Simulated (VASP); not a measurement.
A run of VASP 6.6.1:

File INCAR:

```
PREC     = Accurate       # precision mode
ENCUT    = 600            # plane-wave cutoff, eV
EDIFF    = 1E-7           # SCF threshold, eV
ISMEAR   = 0              # smearing method
SIGMA    = 0.02           # smearing width, eV
LREAL    = False          # projectors in reciprocal space
LASPH    = True           # aspherical terms in the spheres
NELM     = 80             # most SCF steps
ALGO     = Normal         # electronic algorithm
ISIF     = 3              # what is computed and relaxed
LWAVE    = False          # write WAVECAR
LCHARG   = False          # write CHGCAR
GGA      = PS             # functional
IBRION   = 2              # ionic algorithm
NSW      = 40             # ionic steps
EDIFFG   = -0.01          # ionic threshold
KPAR     = 2
```

The input KPOINTS:

```
regular mesh
0
Gamma
  2 2 2
```

Contents of POSCAR:

```
InGaAs2
1.0
   -2.9643263600     -5.9286527100     -2.9643263600
   -5.9286527100      2.9643263600      2.9643263600
    0.0000000000      5.9286527100     -5.9286527100
Ga In As
4 4 8
Direct
    0.6250000000      0.4375000000      0.6562500000
    0.1250000000      0.1875000000      0.7812500000
    0.6250000000      0.4375000000      0.1562500000
    0.1250000000      0.1875000000      0.2812500000
    0.6250000000      0.9375000000      0.9062500000
    0.6250000000      0.9375000000      0.4062500000
    0.1250000000      0.6875000000      0.5312500000
    0.1250000000      0.6875000000      0.0312500000
    0.5000000000      0.2500000000      0.8750000000
    0.5000000000      0.2500000000      0.3750000000
    0.0000000000      0.0000000000      0.5000000000
    0.0000000000      0.0000000000      0.0000000000
    0.5000000000      0.7500000000      0.6250000000
    0.0000000000      0.5000000000      0.7500000000
    0.5000000000      0.7500000000      0.1250000000
    0.0000000000      0.5000000000      0.2500000000
```

Potentials or basis: VASP PAW PBE potentials, release 64 (Ga_d, In_d, As).

Command:

```sh
$ cat potpaw_PBE.64/Ga_d/POTCAR potpaw_PBE.64/In_d/POTCAR potpaw_PBE.64/As/POTCAR > POTCAR
$ mpirun -np 8 vasp_std > vasp.out
```

Hardware: 8 MPI ranks on Intel(R) Xeon(R) Platinum 8259CL CPU @ 2.50GHz (Skylake/Cascade Lake), with other jobs on the host.

Problem. How long does it take, and how much memory?

Solution. Run time: 26 min on 8 MPI ranks on Intel(R) Xeon(R) Platinum 8259CL CPU @ 2.50GHz (Skylake/Cascade Lake), with other jobs on the host, peak memory 0.36 GiB a rank. Counts: scf iterations 175, k points 8, ion steps 19.
